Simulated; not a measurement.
Molecular dynamics on a 2×2×2 supercell (32 atoms) of AlGaN2 (ordering on zincblende), relaxed with r2SCAN. Forces come from PBE: a Langevin thermostat at fixed volume, 200 K, steps of 1 fs. Classical nuclei, no spin polarisation; a few dozen steps show the first response, not equilibrium. The structure comes from a prototype and may be hypothetical.

```yaml
crystal:
  lattice:
    - [6.276938429, 0.0, 0.0]
    - [0.0, 6.276938429, 0.0]
    - [0.0, 0.0, 8.8454414399]
  atoms:
    - { symbol: Al, position: [0.0, 0.0, 0.0] }
    - { symbol: "N", position: [0.0, 0.25, 0.1195463793] }
    - { symbol: Ga, position: [0.25, 0.25, 0.25] }
    - { symbol: "N", position: [0.25, 0.0, 0.3804536207] }
    - { symbol: Al, position: [0.0, 0.0, 0.5] }
    - { symbol: "N", position: [0.0, 0.25, 0.6195463793] }
    - { symbol: Ga, position: [0.25, 0.25, 0.75] }
    - { symbol: "N", position: [0.25, 0.0, 0.8804536207] }
    - { symbol: Al, position: [0.0, 0.5, 0.0] }
    - { symbol: "N", position: [0.0, 0.75, 0.1195463793] }
    - { symbol: Ga, position: [0.25, 0.75, 0.25] }
    - { symbol: "N", position: [0.25, 0.5, 0.3804536207] }
    - { symbol: Al, position: [0.0, 0.5, 0.5] }
    - { symbol: "N", position: [0.0, 0.75, 0.6195463793] }
    - { symbol: Ga, position: [0.25, 0.75, 0.75] }
    - { symbol: "N", position: [0.25, 0.5, 0.8804536207] }
    - { symbol: Al, position: [0.5, 0.0, 0.0] }
    - { symbol: "N", position: [0.5, 0.25, 0.1195463793] }
    - { symbol: Ga, position: [0.75, 0.25, 0.25] }
    - { symbol: "N", position: [0.75, 0.0, 0.3804536207] }
    - { symbol: Al, position: [0.5, 0.0, 0.5] }
    - { symbol: "N", position: [0.5, 0.25, 0.6195463793] }
    - { symbol: Ga, position: [0.75, 0.25, 0.75] }
    - { symbol: "N", position: [0.75, 0.0, 0.8804536207] }
    - { symbol: Al, position: [0.5, 0.5, 0.0] }
    - { symbol: "N", position: [0.5, 0.75, 0.1195463793] }
    - { symbol: Ga, position: [0.75, 0.75, 0.25] }
    - { symbol: "N", position: [0.75, 0.5, 0.3804536207] }
    - { symbol: Al, position: [0.5, 0.5, 0.5] }
    - { symbol: "N", position: [0.5, 0.75, 0.6195463793] }
    - { symbol: Ga, position: [0.75, 0.75, 0.75] }
    - { symbol: "N", position: [0.75, 0.5, 0.8804536207] }
kpoints:
  mp_grid: { grid: [2, 2, 2] }
hamiltonian:
  xc: pbe
scf:
  occupations: { method: fermi_dirac, width: 0.02 }
md:
  ensemble: nvt_langevin
  temperature: 200
  timestep: 1.0
  n_steps: 40
  initial_velocities: maxwell_boltzmann
  seed: 3153
```

Run as `dft run input.yaml --threads 4 --pin off --max-ram 3686MiB --backend cpu --events-out ev --progress --plain --runs-dir out`. It took 6 min on 4 threads of Arm Neoverse N1, with other jobs on the host; peak host memory 1.6 GiB.

```tsv
step	t (fs)	T (K)	free energy F from step 0 (meV/atom)	kinetic energy (meV/atom)	largest force (eV/Å)
0	0	194	0.0	25.0	0.11
1	1	193	0.2	24.9	0.31
2	2	193	0.9	24.9	0.55
3	3	179	2.1	23.1	0.80
4	4	176	3.6	22.7	1.05
5	5	167	5.5	21.6	1.30
6	6	143	7.7	18.5	1.54
7	7	128	9.8	16.6	1.76
8	8	108	11.9	14.0	1.94
9	9	95	13.8	12.2	2.06
10	10	85	15.4	11.0	2.14
11	11	75	16.7	9.7	2.19
12	12	72	17.7	9.3	2.22
13	13	70	18.4	9.1	2.22
14	14	72	18.7	9.3	2.18
15	15	81	18.6	10.4	2.10
16	16	87	18.1	11.2	1.98
17	17	96	17.3	12.5	1.81
18	18	104	16.3	13.5	1.62
19	19	122	15.2	15.7	1.46
20	20	134	14.1	17.3	1.40
21	21	139	13.2	17.9	1.33
22	22	149	12.4	19.3	1.25
23	23	161	11.9	20.8	1.26
24	24	157	11.6	20.3	1.26
25	25	161	11.6	20.9	1.24
26	26	157	12.0	20.3	1.23
27	27	155	12.7	20.0	1.22
28	28	150	13.7	19.4	1.20
29	29	140	14.9	18.1	1.18
30	30	123	16.2	15.9	1.19
31	31	118	17.6	15.3	1.32
32	32	110	19.0	14.2	1.44
33	33	100	20.2	12.9	1.53
34	34	94	21.4	12.2	1.59
35	35	85	22.5	11.0	1.63
36	36	81	23.5	10.4	1.64
37	37	77	24.2	10.0	1.62
38	38	76	24.8	9.8	1.63
39	39	72	25.1	9.3	1.65
40	40	78	25.0	10.0	1.67
```

The temperature starts at 194 K, is lowest at step 13 (70 K, 13 fs) and ends at 78 K. The thermostat hasn't had time to restore it. The atoms start on their lattice sites with kinetic energy alone, so much of it first passes into potential energy. By the last step the atoms have moved 0.07 Å in the root mean square, the drift of the whole cell taken out, 0.14 Å at most.

Positions (Å) and forces (eV/Å) at step 40:
```
Al  -0.040  -0.076  -0.008     0.235   0.448  -0.164
N   -0.008   1.453   1.088    -0.457   0.820  -0.493
Ga   1.565   1.540   2.195    -0.342   0.232   0.240
N    1.528  -0.009   3.324     0.131  -0.554   0.333
Al  -0.010  -0.022   4.408    -0.320  -0.386  -0.142
N   -0.020   1.505   5.461     0.731   0.832  -0.078
Ga   1.566   1.577   6.645     0.305   0.188  -0.433
N    1.538   0.034   7.795     0.238  -0.463   0.443
Al   0.020   3.001  -0.027    -0.100   0.780   0.372
N   -0.017   4.630   1.024     0.547  -0.286  -0.620
Ga   1.549   4.688   2.163    -0.149  -0.452   0.845
N    1.549   3.068   3.399     0.258   1.017  -1.029
Al   0.015   3.124   4.420    -0.200  -0.339   0.319
N    0.082   4.663   5.503    -0.969   0.464  -0.744
Ga   1.581   4.765   6.648     0.751  -0.726   0.362
N    1.595   3.132   7.787    -0.192   0.248   0.115
Al   3.124  -0.038   0.024    -0.024   0.839  -0.675
N    3.090   1.567   1.070     1.065  -0.197  -0.299
Ga   4.683   1.582   2.262     0.075   0.249  -0.583
N    4.699   0.018   3.333    -0.453  -0.687   0.691
Al   3.049   0.038   4.418     1.337   0.614  -0.155
N    3.135   1.644   5.492     0.003  -0.313  -0.543
Ga   4.766   1.634   6.607    -1.409  -0.854   0.088
N    4.694   0.021   7.757    -0.103  -0.176   0.508
Al   3.186   3.128   0.004    -1.165  -0.460  -0.148
N    3.084   4.672   1.032     1.033   0.318   0.318
Ga   4.764   4.722   2.144    -1.290  -0.071   1.057
N    4.733   3.185   3.385    -0.493   0.010  -0.333
Al   3.109   3.231   4.397     0.599  -0.729   0.553
N    3.150   4.790   5.460     0.076  -0.531   0.442
Ga   4.776   4.731   6.618    -0.827  -0.039  -0.037
N    4.687   3.140   7.795     1.108   0.205  -0.210
```
